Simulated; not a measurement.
**MnAs: input and output**

Input file of the program:

```yaml
crystal:
  lattice:
    - [0.0, 2.628342, 2.628342]
    - [2.628342, 0.0, 2.628342]
    - [2.628342, 2.628342, 0.0]
  atoms:
    - { symbol: Mn, position: [0.0, 0.0, 0.0] }
    - { symbol: As, position: [0.25, 0.25, 0.25] }
  symmetry: { tolerance: 0.0003 }
kpoints:
  mp_grid: { grid: [11, 11, 11], shift: [0, 0, 0] }
  band_path:
    path:
      - [0.0, 0.0, 0.0]
      - [-0.5, -0.5, 0.0]
      - [-0.375, -0.375, 0.25]
      - [-0.375, 0.0, 0.375]
      - [0.0, 0.0, 0.0]
      - [0.0, 0.0, 0.5]
      - [-0.5, -0.25, 0.25]
      - [-0.5, -0.5, 0.0]
    npoints: 8
magnetization:
  spin_polarized: false
scf:
  occupations: { method: fermi_dirac, width: 0.0725 }
  lower_state_search: "off"
  max_iter: 200
hamiltonian:
  pseudopotentials: { kind: paw }
  xc: pbe
basis:
  ecutwfc: 420
  fft_grid_basis: typed
output:
  forces: true
  stress: true
  eigenvalues: true
  bader: true
  populations: true
  elf: true
  write_potential: true
  volumetric_format: npy
  dos:
    e_range: [-12, 8]
    de: 0.05
    projected: { site_lists: { As: [As], Mn: [Mn] } }
checkpoint:
  read: saved_state
```

The run starts from an earlier solution of this cell. 

Excerpt of what it printed:

```
Pseudopotentials: kind: paw
Pseudopotential: Mn, paw, valence charge 15, recommended cutoff 420 eV (normal), Mn.paw
Pseudopotential: As, paw, valence charge 15, recommended cutoff 420 eV (normal), As.paw
Functional definition: PBE
  exchange = pbe_x(kappa = kappa, mu = beta*pi^2/3)
  correlation = pbe_c(beta = beta)
Crystal: 2 atoms, lattice volume = 36.314 Å³
Basis set: ecut = 420 eV, 725 PW (Γ), exchange–correlation on 50×50×50 points (8 copies of the dense FFT grid, shifted against one another)
Bands: 19, of which v1, the nominal top of the filled ones, is band 15 counted from 1 (14 counted from 0)
Symmetry: 24 space group operations
Space group: F-43m (ITA 216), of the structure as read, at distance tolerance 9.9e-4 Å
k-points: 56 of 1331 (time reversal used)
Initial density: read from a saved state, or passed on in memory by an earlier SCF of this step, an earlier step, the calling program or the single point that the run made first
Functional: x = pbe(κ = 0.804, μ = 0.2195), c = pbe(β = 0.0667)
Free energy (F): -8753.9827 eV
Harris-Foulkes:  -8753.9827 eV  (|F-HF|=1.38e-8)
Internal energy: -8753.9230 eV  (E = F + TS)
E sigma→0 (E₀):  -8753.9528 eV
Entropy (-TS):   -0.0597 eV (-29.833 meV/atom)
Fermi energy:    11.2844 eV
--- Stress (GPa, compression-positive) ---
        3.7783       0.0000       0.0000
        0.0000       3.7783       0.0000
        0.0000       0.0000       3.7783
  P = ⅓ Tr σ = 3.7783 GPa (37.783 kbar)
--- Löwdin populations: 2 sites ---
  site symbol       q [e]
     0     Mn     14.6440
     1     As     15.2014
  spilling = 0.0052 (of n_electrons = 30.0000)
--- Bader charges: 2 sites ---
  site symbol  charge [e]  shift [e]
     0     Mn      0.5041     0.0018
     1     As     -0.5041     0.0018
```

Origin: a known structure type with other elements, at an estimated volume, so it need not be a known compound. Caveats: no spin polarisation, so a magnetic state may lie lower.

Run time: the run behind this (2 atoms in its input) took 24 s of wall time on one thread (processor not recorded). The program was a development build.
